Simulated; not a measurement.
Input

```yaml
crystal:
  lattice:
    - [2.8134901733, 0.0, 0.0]
    - [0.0, 2.8134901733, 0.0]
    - [0.0, 0.0, 2.8134901733]
  atoms:
    - { symbol: As, position: [0.0, 0.0, 0.0] }
hamiltonian:
  xc: blyp
  pseudopotentials:
    kind: paw
    paw:
      As: "pseudopotentials/As.paw"
basis:
  ecutwfc: 420
  fft_grid_basis: typed
kpoints:
  mp_grid: { grid: [18, 18, 18], shift: [0, 0, 0] }
magnetization:
  spin_polarized: false
scf:
  occupations: { method: fermi_dirac, width: 0.1 }
```

and its output:

```
Engine: dft, aarch64-unknown-linux-gnu
Pseudopotentials: kind: paw
Pseudopotential: As, paw, valence charge 15, recommended cutoff 420 eV (normal) 
Functional definition: BLYP
  parameter beta = 0.0042
  parameter a = 0.04918
  parameter b = 0.132
  parameter c = 0.2533
  parameter d = 0.349
  exchange = b88_x(beta = beta)
  correlation = lyp_c(a = a, b = b, c = c, d = d)
Crystal: 1 atoms, lattice volume = 22.271 Å³
Basis set: ecut = 420 eV, 461 PW (Γ), exchange–correlation on 40×40×40 points (8 copies of the dense FFT grid, shifted against one another)
Bands: 12, of which v1, the nominal top of the filled ones, is band 8 counted from 1 (7 counted from 0)
Symmetry: 48 space group operations
Space group: Pm-3m (ITA 221), of the structure as read, at distance tolerance 2.8e-5 Å
k-points: 220 of 5832
Non-local potential: As, projectors of the file, l = 0: 2, l = 1: 2, l = 2: 3, l = 3: 1
PAW form: soft (Blöchl's): semilocal exchange-correlation on the pseudo side does not see the compensation charge
PAW frozen core: As, regenerated for the run's functional, and the local potential with it (the file was generated under x = pbe(κ = 0.804, μ = 0.2195149727645171), c = pbe(β = 0.06672455060314922))
PAW one-centre angular grid: As, 590 points (default); XC on 64 Gauss nodes
Initial density: superposition of atomic densities (neutral atoms: chi_scale 0, normalization atom), corrected by the library's trained network
Initial wavefunctions: pseudopotential atomic-orbital guess
Functional: x = b88, c = lyp
SCF iter   1: F=—  HF=-4866.532898 eV  |F-HF|=—  |Δ(HF+E_count)|=         —  Δρ=8.20e-3  dr2=1.72e-2  ethr=1.77e-3  ⟨swp⟩=5.1  Hψ=15955  notcnv=0
SCF iter   2: F=—  HF=-4866.528841 eV  |F-HF|=—  |Δ(HF+E_count)|=   4.06e-3  Δρ=5.11e-3  dr2=7.58e-3  ethr=1.15e-4  ⟨swp⟩=1.0  Hψ=4400  notcnv=0
SCF iter   3: F=—  HF=-4866.526219 eV  |F-HF|=—  |Δ(HF+E_count)|=   2.62e-3  Δρ=1.03e-3  dr2=2.34e-4  ethr=5.05e-5  ⟨swp⟩=2.5  Hψ=4376  notcnv=0
SCF iter   4: F=—  HF=-4866.525874 eV  |F-HF|=—  |Δ(HF+E_count)|=   3.45e-4  Δρ=4.90e-4  dr2=3.00e-5  ethr=1.56e-6  ⟨swp⟩=2.0  Hψ=4258  notcnv=0
SCF iter   5: F=—  HF=-4866.525885 eV  |F-HF|=—  |Δ(HF+E_count)|=   1.04e-5  Δρ=9.14e-5  dr2=1.98e-6  ethr=2.00e-7  ⟨swp⟩=2.0  Hψ=4263  notcnv=0
SCF iter   6: F=-4866.525882 eV  HF=-4866.525882 eV  |F-HF|=9.34e-8  |Δ(HF+E_count)|=   3.00e-6  Δρ=1.55e-5  dr2=4.42e-8  ethr=6.67e-10  ⟨swp⟩=1.0  Hψ=7795  notcnv=0
SCF 1 converged in 6 iterations: F = -4866.525882 eV  dr2 = 4.42e-8
SCF converged after 6 iterations
Free energy (F): -4866.525882 eV
Harris-Foulkes:  -4866.525882 eV  (|F-HF|=9.34e-8)
Internal energy: -4866.510119 eV  (E = F + TS)
E sigma→0 (E₀):  -4866.518000 eV
Entropy (-TS):   -0.015763 eV (-15.763 meV/atom)
Fermi energy:    10.180225 eV
--- Per-component energies (eV) ---
  E_band       = -235.045515
  E_kinetic    = 102.202387
  E_local      = -1654.408669  (includes V_loc(G=0)·N_el)
  E_nonlocal   = -673.284164
  E_hartree    = 916.809466
  E_xc         = -77.589116
  E_vxc        = -76.705995  (∫ρ·V_xc dr)
  E_paw        = -1846.767688  (= ΣΔE_a)
  E_vpaw       = 233.519569  (= ΣTr[D̂ρ^β])
  E_aug_tail   = 0.000007  (compensation charges beyond the density's cutoff)
  E_ewald      = -1633.667961
  E_core_change = 0.195620  (= ΣΔE_core)
  E_smearing   = -0.015763  (= −TS)
  E_closure    = -0.000000  (closes the sum)
  Σ components = -4866.525882   (vs F -4866.525882, Δ=0.00e0)
```

The run behind this took 1.2 s (wall time) on 2 threads (processor not recorded). The program was a development build.
